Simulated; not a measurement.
# CrB-type TbGa

Computed with an electronic-structure code (plane waves, PAW, 420 eV cutoff): PBE, scalar-relativistic, collinear spin, 8×8×8 k-mesh, Gaussian smearing of 0.05 eV; PAW files: the program's generated set soft_2.

```
Tb Ga
1.0
     2.18652   -5.46882    0.00000
     2.18652    5.46882    0.00000
     0.00000    0.00000    4.12464
Tb Ga
2 2
Direct
  0.86011 0.13989 0.25000
  0.13989 0.86011 0.75000
  0.57427 0.42573 0.25000
  0.42573 0.57427 0.75000
```

The start was a prototype's sites filled with these elements; the Crystallography Open Database holds the compound in this structure.

Magnetic state: ferromagnetic, site spin moments Tb 5.94 μB.

Question: Which orbitals carry the states at the Fermi level, and how many states are there?

Answer: Within 0.1 eV of it: Tb 4f 61 %, Tb 5d 28 %, Ga 4p 10 % (shares among the projected shells). The density of states at the Fermi level is about 6.9 states/eV per cell, averaged over 0.3 eV.

Density of states (tetrahedra, averaged over 0.5 eV; states/eV per cell of 4 atoms; energy in eV from the Fermi level; projections on Löwdin-orthogonalised atomic orbitals, summed over sites):

```
    E  total  Tb 4f down  Tb 4f up  Tb 5d up  Tb 5d down  Ga 4p
-7.60    0.9         0.0       0.0       0.1         0.0    0.1
-7.10    1.2         0.0       0.0       0.1         0.1    0.2
-6.60    0.8         0.0       0.0       0.1         0.1    0.1
-6.10    0.7         0.0       0.0       0.1         0.1    0.1
-5.60    0.6         0.0       0.0       0.1         0.1    0.1
-5.10    0.8         0.0       0.0       0.1         0.1    0.1
-4.60    1.8         0.0       0.5       0.2         0.2    0.2
-4.10   24.6         0.0      23.3       0.2         0.2    0.2
-3.60    0.4         0.0       0.0       0.0         0.0    0.1
-3.10    4.3         0.0       4.0       0.1         0.0    0.2
-2.60    1.2         0.0       0.0       0.2         0.1    0.6
-2.10    1.7         0.0       0.0       0.3         0.2    0.8
-1.60    2.1         0.0       0.0       0.5         0.3    1.0
-1.10    2.4         0.1       0.0       0.5         0.4    1.1
-0.60    5.4         0.5       0.0       1.4         0.8    2.4
-0.10    7.8         4.7       0.0       1.3         0.6    1.0
 0.40   14.4        11.6       0.0       1.0         1.1    0.6
 0.90   13.2        10.6       0.0       1.0         1.1    0.4
 1.40    2.1         0.2       0.0       0.7         0.9    0.2
 1.90    1.7         0.0       0.0       0.7         0.7    0.2
 2.40    2.0         0.0       0.0       1.0         0.6    0.3
 2.90    2.8         0.0       0.0       1.3         0.8    0.4
 3.40    3.8         0.0       0.0       1.6         1.1    0.4
 3.90    4.5         0.0       0.0       1.8         1.4    0.5
 4.40    4.3         0.0       0.0       1.4         1.4    0.5
 4.90    4.1         0.0       0.0       0.8         1.8    0.6
 5.40    3.8         0.0       0.0       0.9         1.1    0.7
 5.90    3.5         0.0       0.0       0.7         0.8    0.9
```

Without a U the open 4f shell is pinned at the Fermi level, an artefact: in the real crystal it splits into occupied and empty levels away from it, and its large orbital moment is missing here. No spin–orbit coupling, a notable omission for heavy elements. The run wasn't fully tested for a lower electronic state. Site moments are of spin, integrated over atomic spheres. Only parallel moments were tried, so the real magnetic order may be another.

The open shells may stand above their lowest state, and forces and pressures are less sure for it.

Run time: the run behind this (4 atoms in its input, 2 SCF iterations) took 4.9 min (wall time) on 2 threads of Arm Neoverse N1. Command: `dft run input.yaml --threads 2 --pin off --max-ram 2662MiB --backend cpu --events-out ev --progress --plain --runs-dir out`. The host was shared with other jobs. The program was a development build.
